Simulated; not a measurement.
Input and steps of a relaxation of cell and atoms on In3AsN2, ordered on the zincblende lattice (P3m1) with 6 atoms a cell (a plane-wave code, r2SCAN). The starting cell comes from a relaxation with PBE.

```yaml
crystal:
  lattice:
    - [3.7745420731, 0.0, 0.0]
    - [-1.8872710365, 3.268849323, 0.0]
    - [0.0, 0.0, 9.6871436533]
  atoms:
    - { symbol: "N", position: [0.0, 0.0, 0.0206802595] }
    - { symbol: "N", position: [0.3333333333, 0.6666666667, 0.31345072] }
    - { symbol: As, position: [0.6666666667, 0.3333333333, 0.6562108033] }
    - { symbol: In, position: [0.3333333333, 0.6666666667, 0.0861687113] }
    - { symbol: In, position: [0.6666666667, 0.3333333333, 0.3766584069] }
    - { symbol: In, position: [0.0, 0.0, 0.7968310991] }
kpoints:
  mp_grid: { grid: [12, 12, 4] }
hamiltonian:
  xc: r2scan
scf:
  occupations: { method: fermi_dirac, width: 0.02 }
relax:
  f_tol: 0.005
  cell: {}
```

The trajectory has 6 recorded frames, each with fractional positions and then forces in eV/Å along x, y and z. The last, and any step after a large change of cell, is solved on a basis re-selected at its cell; pressure is positive in compression.

Step 1: energy 0.0 meV/atom from step 1, largest force component 0.208 eV/Å, pressure -3.03 GPa; a = 3.775 Å, b = 3.775 Å, c = 9.687 Å, α = 90.00°, β = 90.00°, γ = 120.00°
```
N  0.0000 0.0000 0.0207     0.000   0.000  -0.019
N  0.3333 0.6667 0.3135     0.000   0.000  -0.094
As 0.6667 0.3333 0.6562     0.000   0.000   0.208
In 0.3333 0.6667 0.0862     0.000   0.000   0.065
In 0.6667 0.3333 0.3767     0.000   0.000   0.036
In 0.0000 0.0000 0.7968     0.000   0.000  -0.196
```

Step 2: energy -5.5 meV/atom from step 1, largest force component 0.126 eV/Å, pressure +1.35 GPa; a = 3.728 Å, b = 3.728 Å, c = 9.480 Å, α = 90.00°, β = 90.00°, γ = 120.00°
```
N  0.0000 0.0000 0.0204     0.000   0.000   0.010
N  0.3333 0.6667 0.3151     0.000   0.000  -0.053
As 0.6667 0.3333 0.6559     0.000   0.000  -0.001
In 0.3333 0.6667 0.0858     0.000   0.000   0.022
In 0.6667 0.3333 0.3791     0.000   0.000  -0.104
In 0.0000 0.0000 0.7938     0.000   0.000   0.126
```

Step 3: energy -6.8 meV/atom from step 1, largest force component 0.030 eV/Å, pressure -0.07 GPa; a = 3.744 Å, b = 3.744 Å, c = 9.538 Å, α = 90.00°, β = 90.00°, γ = 120.00°
```
N  0.0000 0.0000 0.0211     0.000   0.000  -0.011
N  0.3333 0.6667 0.3138     0.000   0.000  -0.002
As 0.6667 0.3333 0.6567     0.000   0.000  -0.030
In 0.3333 0.6667 0.0856     0.000   0.000   0.027
In 0.6667 0.3333 0.3774     0.000   0.000   0.016
In 0.0000 0.0000 0.7953     0.000   0.000   0.001
```

Step 4: energy -6.8 meV/atom from step 1, largest force component 0.012 eV/Å, pressure -0.03 GPa; a = 3.742 Å, b = 3.742 Å, c = 9.543 Å, α = 90.00°, β = 90.00°, γ = 120.00°
```
N  0.0000 0.0000 0.0208     0.000   0.000  -0.003
N  0.3333 0.6667 0.3140     0.000   0.000  -0.006
As 0.6667 0.3333 0.6564     0.000   0.000   0.001
In 0.3333 0.6667 0.0859     0.000   0.000  -0.005
In 0.6667 0.3333 0.3777     0.000   0.000   0.000
In 0.0000 0.0000 0.7952     0.000   0.000   0.012
```

Step 5: energy -6.8 meV/atom from step 1, largest force component 0.003 eV/Å, pressure 0.00 GPa; a = 3.742 Å, b = 3.742 Å, c = 9.540 Å, α = 90.00°, β = 90.00°, γ = 120.00°
```
N  0.0000 0.0000 0.0209     0.000   0.000  -0.003
N  0.3333 0.6667 0.3139     0.000   0.000  -0.002
As 0.6667 0.3333 0.6564     0.000   0.000   0.000
In 0.3333 0.6667 0.0858     0.000   0.000   0.002
In 0.6667 0.3333 0.3776     0.000   0.000   0.000
In 0.0000 0.0000 0.7953     0.000   0.000   0.003
```

Step 6: energy -6.7 meV/atom from step 1, largest force component 0.003 eV/Å, pressure 0.00 GPa; a = 3.742 Å, b = 3.742 Å, c = 9.540 Å, α = 90.00°, β = 90.00°, γ = 120.00°
```
N  0.0000 0.0000 0.0209     0.000   0.000  -0.003
N  0.3333 0.6667 0.3139     0.000   0.000  -0.002
As 0.6667 0.3333 0.6564     0.000   0.000   0.000
In 0.3333 0.6667 0.0858     0.000   0.000   0.002
In 0.6667 0.3333 0.3776     0.000   0.000   0.000
In 0.0000 0.0000 0.7953     0.000   0.000   0.003
```

The walk took 5 steps, besides SCFs solved again on a fresh basis, and changed the volume by -3.2 %. The last SCF, on a fresh basis, lies 6.7 meV an atom below the first. At the end: the symmetry is P3m1 (No. 156, trigonal); a = 3.742 Å, c = 9.540 Å in the conventional setting, 19.28 Å³ an atom. Around N lie 4 In at 2.15–2.25 Å; around N lie 4 In at 2.18–2.24 Å; around As lie 4 In at 2.53–2.66 Å; around In lie 4 N at 2.18–2.25 Å; around In lie 3 N at 2.24 Å and 1 As at 2.66 Å; around In lie 1 N at 2.15 Å and 3 As at 2.53 Å.

Run as `dft run input.yaml --threads 4 --pin off --max-ram 6451MiB --backend cpu --events-out ev --progress --plain --runs-dir out`. Wall time 93 s on 4 threads of Arm Neoverse V1 (shared host), load about 0.4 per core; peak host memory 0.84 GiB.

The cell comes from a prototype generator: it can be a known phase or a hypothetical one. Spin polarisation is off.
